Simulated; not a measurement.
# ZnSnN2: the cell at several levels of theory

The task here is to estimate one member of a computed series from the others.

Code: an electronic-structure code. PAW datasets, plane waves, zero pressure. (Calculated; spin-unpolarised; the phase may be known or hypothetical.)

## Starting point

This is the cell as the run starts from it, not yet at rest; its lengths are not the crystal's.

The symmetry is P3m1 (No. 156, trigonal); conventional cell a = 3.109 Å, c = 5.077 Å, 10.62 Å³ an atom. Near Zn stand 4 N at 1.90 Å; near Sn stand 4 N at 1.90 Å; near N stand 3 Sn at 1.90 Å and 1 Zn at 1.90 Å; near N stand 3 Zn at 1.90 Å and 1 Sn at 1.90 Å.

As a file:

```cif
data_structure
_symmetry_space_group_name_H-M 'P3m1'
_symmetry_Int_Tables_number 156
_cell_length_a 3.1090
_cell_length_b 3.1090
_cell_length_c 5.0770
_cell_angle_alpha 90.000
_cell_angle_beta 90.000
_cell_angle_gamma 120.000
_cell_volume 42.50
loop_
_atom_site_label
_atom_site_type_symbol
_atom_site_symmetry_multiplicity
_atom_site_Wyckoff_symbol
_atom_site_fract_x
_atom_site_fract_y
_atom_site_fract_z
_atom_site_occupancy
Zn1 Zn 1 b 0.33333 0.66667 0.00000 1
Sn1 Sn 1 c 0.66667 0.33333 0.50000 1
N1 N 1 b 0.33333 0.66667 0.37500 1
N2 N 1 c 0.66667 0.33333 0.87500 1
```

Set-up of the first run:

input.yaml

```yaml
crystal:
  lattice:
    - [3.1089740312, 0.0, 0.0]
    - [-1.5544870156, 2.6924504907, 0.0]
    - [0.0, 0.0, 5.0769545929]
  atoms:
    - { symbol: Zn, position: [0.3333333333, 0.6666666667, 0.0] }
    - { symbol: Sn, position: [0.6666666667, 0.3333333333, 0.5] }
    - { symbol: "N", position: [0.3333333333, 0.6666666667, 0.375] }
    - { symbol: "N", position: [0.6666666667, 0.3333333333, 0.875] }
kpoints:
  mp_grid: { grid: [12, 12, 4] }
hamiltonian:
  xc: pbe
scf:
  occupations: { method: fermi_dirac, width: 0.02 }
relax:
  f_tol: 0.005
  cell: {}
```

Launch:

```sh
> dft run input.yaml --threads 2 --pin off --max-ram 2211MiB --backend cpu --events-out ev --progress --plain --runs-dir out
```

Among the steps run: Relaxation with PBE; Relaxing with r2SCAN; PBEsol: cell and atoms; LDA: cell and atoms; HSE06: cell and atoms.

One table of the session follows, with a row left open; its other results are not shown here.

```
 level  a (Å)  c (Å)  volume (Å³/atom)
   PBE  3.422  5.537            14.035
r2SCAN  3.388  5.465            13.584
PBEsol      ?      ?                 ?
   LDA  3.348  5.398            13.099
 HSE06  3.388  5.466            13.583
```

Estimate the missing values for PBEsol.

As computed: a (Å): 3.379; c (Å): 5.456; volume (Å³/atom): 13.491. In the column «a (Å)» it lies between LDA (3.348) and r2SCAN (3.388).

In words: From the start to the first minimum the volume moved by +32.1 %. LDA gives the smallest cell and PBE the largest; they differ by 7.1 % in volume, a mean of 2.3 % in length. The meshes differ: PBE 12×12×4, r2SCAN 12×12×4, PBEsol 12×12×4, LDA 12×12×4, HSE06 6×6×4.

Caveats from the session: Warnings in the runs' records: filled band counts differ across k points.

Wall-clock times with 4 atoms in the input: PBEsol relaxation, 55 s; LDA relaxation, 56 s; PBE relaxation, 78 s; r2SCAN relaxation, 2 min; HSE06 relaxation, 7.3 min. They ran on 2 threads of Arm Neoverse N1. Each time covers all that its run computed. The hosts were shared, so the times are rough. The program was a development build.
